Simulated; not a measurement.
# LaSb (rocksalt): zero-pressure volume and bulk modulus with PBEsol

An exercise on one series of results from a longer session: the logs are not shown, and one member is left open.

Computed with an electronic-structure code (DFT PBEsol, scalar-relativistic, plane waves, PAW, unless a step's input says otherwise).

### The starting structure

It takes space group Fm-3m (No. 225, cubic). The conventional cell has a = 6.490 Å, b = 6.490 Å, c = 6.490 Å, α = 90.00°, β = 90.00°, γ = 90.00°. Around La (site symmetry m-3m) lie 6 Sb at 3.24 Å. Sb (site symmetry m-3m) has 6 La at 3.24 Å as nearest neighbours.

Coordinates:

```
La Sb
1.0
     0.00000    3.24500    3.24500
     3.24500    0.00000    3.24500
     3.24500    3.24500    0.00000
La Sb
1 1
Direct
  0.50000 0.50000 0.50000
  0.00000 0.00000 0.00000
```

An earlier run on this cell at PBE gave 1.60 GPa at 34.170 Å³/atom (6×6×6 mesh), a metal on this mesh.

Set-up of the first run:

Contents of input.yaml:

```yaml
crystal:
  lattice:
    - [0.0, 3.2449990147, 3.2449990147]
    - [3.2449990147, 0.0, 3.2449990147]
    - [3.2449990147, 3.2449990147, 0.0]
  atoms:
    - { symbol: La, position: [0.5, 0.5, 0.5] }
    - { symbol: Sb, position: [0.0, 0.0, 0.0] }
basis:
  ecutwfc: 420
  ecutrho_ratio: 4
kpoints:
  mp_grid: { grid: [6, 6, 6] }
hamiltonian:
  xc: pbesol
scf:
  occupations: { method: gaussian, width: 0.05 }
output:
  forces: true
  stress: true
  eigenvalues: true
```

On the command line:

```
> dft run input.yaml --threads 4 --pin off --max-ram 6144MiB --backend cpu --events-out ev --progress --plain --runs-dir out
```

Steps of the session up to this table: At the given cell; Stepping to 33.978 Å³/atom; Stepping to 33.660 Å³/atom; Volume × 0.98 of the new zero; Volume × 1.02 of the new zero; Volume × 0.96 of the new zero; Volume × 1.04 of the new zero.

One table of the session follows, with a row left open; its other results are not shown here.

It belongs to the step «Energy and pressure against volume». 

| volume (Å³/atom) | energy (meV/atom) | pressure (GPa) |
| --- | --- | --- |
| 32.313 | 10.54 | 2.51 |
| 32.987 | ? | ? |
| 33.660 | 0.00 | 0.00 |
| 34.333 | 2.30 | -1.10 |
| 35.006 | 9.02 | -2.09 |

Q: Estimate the row for volume (Å³/atom) = 32.987 from the others.

Worked estimate for «energy (meV/atom)». A straight line through the neighbours (32.313, 10.54) and (33.660, 0.00) gives 10.54 + (0.00 − 10.54) × (32.987 − 32.313) / (33.660 − 32.313) = 5.27; a parabola fitted to 3 rows on both sides gives 2.74.

**Answer.** energy (meV/atom): 2.60; pressure (GPa): 1.20. In «energy (meV/atom)» the line misses by +2.67 and the parabola by +0.14.

Wall times with 2 atoms in the input, where recorded: PBEsol single point (7 runs), 0.54 to 1.8 s each; PBE single point, 2 s. They ran on 4 threads of Intel Xeon Platinum 8488C (Sapphire Rapids). This isn't a like-for-like benchmark. The hosts were shared, and the program was a development build.
